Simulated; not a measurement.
Input

```yaml
crystal:
  lattice:
    - [2.9174656991, 0.0, 0.0]
    - [-1.4587328496, 2.5265994101, 0.0]
    - [0.0, 0.0, 5.1751368142]
  atoms:
    - { symbol: Ta, position: [0.3333333333, 0.6666666667, 0.25] }
    - { symbol: Ta, position: [0.6666666667, 0.3333333333, 0.75] }
hamiltonian:
  xc: rpbe
  pseudopotentials:
    kind: paw
    paw:
      Ta: "pseudopotentials/Ta.paw"
basis:
  ecutwfc: 420
  fft_grid_basis: typed
kpoints:
  mp_grid: { grid: [14, 14, 7], shift: [0, 0, 0] }
magnetization:
  spin_polarized: false
scf:
  occupations: { method: fermi_dirac, width: 0.1 }
  lower_state_search: "off"
output:
  stress: true
```

and its output:

```
Engine: dft, aarch64-unknown-linux-gnu
Pseudopotentials: kind: paw
Pseudopotential: Ta, paw, valence charge 13, recommended cutoff 420 eV (normal) 
Functional definition: RPBE
  parameter kappa = 0.804
  parameter beta = 0.06672455060314922
  exchange = rpbe_x(kappa = kappa, mu = beta*pi^2/3)
  correlation = pbe_c(beta = beta)
Crystal: 2 atoms, lattice volume = 38.147 Å³
Basis set: ecut = 420 eV, 725 PW (Γ)
Bands: 17, of which v1, the nominal top of the filled ones, is band 13 counted from 1 (12 counted from 0)
Symmetry: 24 space group operations
Space group: P63/mmc (ITA 194), of the structure as read, at distance tolerance 3.4e-5 Å
k-points: 96 of 1372
Non-local potential: Ta, projectors of the file, l = 0: 3, l = 1: 2, l = 2: 2, l = 3: 1
PAW form: soft (Blöchl's): semilocal exchange-correlation on the pseudo side does not see the compensation charge
PAW frozen core: Ta, regenerated for the run's functional, and the local potential with it (the file was generated under x = pbe(κ = 0.804, μ = 0.2195149727645171), c = pbe(β = 0.06672455060314922))
PAW one-centre angular grid: Ta, 590 points (default); XC on 64 Gauss nodes
Initial density: superposition of atomic densities (neutral atoms: chi_scale 0, normalization atom), corrected by the library's trained network
Initial wavefunctions: pseudopotential atomic-orbital guess
Functional: x = rpbe, c = pbe(β = 0.06672455060314922)
SCF iter   1: F=—  HF=-19889.108717 eV  |F-HF|=—  |Δ(HF+E_count)|=         —  Δρ=5.77e-3  dr2=7.81e-3  ethr=1.77e-3  ⟨swp⟩=5.1  Hψ=7300  notcnv=0
SCF iter   2: F=—  HF=-19889.108406 eV  |F-HF|=—  |Δ(HF+E_count)|=   3.12e-4  Δρ=3.54e-3  dr2=3.39e-3  ethr=3.00e-5  ⟨swp⟩=1.5  Hψ=2567  notcnv=0
SCF iter   3: F=—  HF=-19889.107927 eV  |F-HF|=—  |Δ(HF+E_count)|=   4.79e-4  Δρ=4.61e-4  dr2=4.27e-5  ethr=1.30e-5  ⟨swp⟩=2.0  Hψ=2111  notcnv=0
SCF iter   4: F=—  HF=-19889.107923 eV  |F-HF|=—  |Δ(HF+E_count)|=   4.10e-6  Δρ=9.78e-5  dr2=3.04e-6  ethr=1.64e-7  ⟨swp⟩=2.1  Hψ=2648  notcnv=0
SCF iter   5: F=—  HF=-19889.107922 eV  |F-HF|=—  |Δ(HF+E_count)|=   2.38e-7  Δρ=2.61e-5  dr2=1.10e-7  ethr=1.17e-8  ⟨swp⟩=2.3  Hψ=2156  notcnv=0
SCF iter   6: F=-19889.107922 eV  HF=-19889.107922 eV  |F-HF|=9.35e-10  |Δ(HF+E_count)|=   2.44e-8  Δρ=4.19e-6  dr2=4.03e-9  ethr=3.85e-10  ⟨swp⟩=4.0  Hψ=5067  notcnv=0
SCF 1 converged in 6 iterations: F = -19889.107922 eV  dr2 = 4.03e-9
SCF converged after 6 iterations
Free energy (F): -19889.107922 eV
Harris-Foulkes:  -19889.107922 eV  (|F-HF|=9.35e-10)
Internal energy: -19889.021700 eV  (E = F + TS)
E sigma→0 (E₀):  -19889.064811 eV
Entropy (-TS):   -0.086223 eV (-43.111 meV/atom)
Fermi energy:    17.963234 eV
--- Per-component energies (eV) ---
  E_band       = -235.398232
  E_kinetic    = 729.511060
  E_local      = -1165.814111  (includes V_loc(G=0)·N_el)
  E_nonlocal   = 27.051787
  E_hartree    = 401.863014
  E_xc         = -436.513432
  E_vxc        = -406.437492  (∫ρ·V_xc dr)
  E_paw        = -16817.176999  (= ΣΔE_a)
  E_vpaw       = -223.434110  (= ΣTr[D̂ρ^β])
  E_aug_tail   = 0.000324  (compensation charges beyond the density's cutoff)
  E_ewald      = -2627.887690
  E_core_change = -0.055653  (= ΣΔE_core)
  E_smearing   = -0.086223  (= −TS)
  E_closure    = 0.000000  (closes the sum)
  Σ components = -19889.107922   (vs F -19889.107922, Δ=0.00e0)
--- Stress (GPa, compression-positive) ---
        0.421014      -0.000000      -0.000000
       -0.000000       0.421014       0.000000
       -0.000000       0.000000      -0.259837
  P = ⅓ Tr σ = 0.1941 GPa (1.941 kbar)
```

Run time: the RPBE equation of state behind this (2 atoms in its input) took 1.5 s of wall time on 2 threads of Arm Neoverse V1. The host was shared with other jobs. The program was a development build.
